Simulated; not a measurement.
# P (fcc type): a single-point run

Aim: a sound single-point run of P (fcc type).

Program: an electronic-structure code. Level of theory: DFT, LDA, all-electron LAPW, scalar-relativistic. These are calculated values, not measurements.

### Step 1. The structure to begin with

It takes space group Fm-3m (No. 225, cubic). The conventional cell has a = 3.708 Å, b = 3.708 Å, c = 3.708 Å, α = 90.00°, β = 90.00°, γ = 90.00°. P (site symmetry m-3m) has 12 P at 2.62 Å in its first shell of neighbours.

Coordinates:

```cif
data_structure
_symmetry_space_group_name_H-M 'P 1'
_symmetry_Int_Tables_number 1
_cell_length_a 2.6217
_cell_length_b 2.6217
_cell_length_c 2.6217
_cell_angle_alpha 60.000
_cell_angle_beta 60.000
_cell_angle_gamma 60.000
_cell_volume 12.74
loop_
_atom_site_label
_atom_site_type_symbol
_atom_site_fract_x
_atom_site_fract_y
_atom_site_fract_z
_atom_site_occupancy
P1 P 0.00000 0.00000 0.00000 1
```

### Step 2. Input and run

input.yaml reads:

```yaml
crystal:
  lattice:
    - [0.0, 1.8537868082, 1.8537868082]
    - [1.8537868082, 0.0, 1.8537868082]
    - [1.8537868082, 1.8537868082, 0.0]
  atoms:
    - { symbol: P, position: [0.0, 0.0, 0.0] }
kpoints:
  mp_grid: { grid: [17, 17, 17] }
scf:
  occupations: { method: fermi_dirac, width: 0.1 }
  mixing: { algorithm: broyden, beta: 1.0, ndim: 1, preconditioner: none }
  max_iter: 80
hamiltonian:
  xc: lda
  pseudopotentials: { kind: all_electron, lapw: { basis_error: 0.001 } }
output:
  forces: true
  stress: true
  eigenvalues: true
  populations: true
```

Started as:

```
> dft run input.yaml --threads 1 --pin off --max-ram 2048MiB --backend cpu --events-out ev --progress --plain --runs-dir out
```

**Question.** How will this run end, and is anything wrong with its input?

This run ends as converged. Convergence says nothing about whether the input makes sense.

Look at the input: scf.mixing.algorithm is broyden; scf.mixing.beta is 1.0; scf.mixing.ndim is 1; scf.mixing.preconditioner is none. What could go wrong: mixing too aggressive. Here it converged all the same; such a setting changes the road, not the converged state. Several mixing settings were changed at once, so this run can't tell how much each is to blame.

To check: delete scf.mixing.algorithm, scf.mixing.beta, scf.mixing.ndim and scf.mixing.preconditioner (the default then holds).

Run times: of two timed runs behind this, the shorter needed 5.8 s of wall time and the longer 5.9 s, on one thread of Intel Xeon Platinum 8259CL (Skylake/Cascade Lake). The hosts were shared, and the program was a development build.
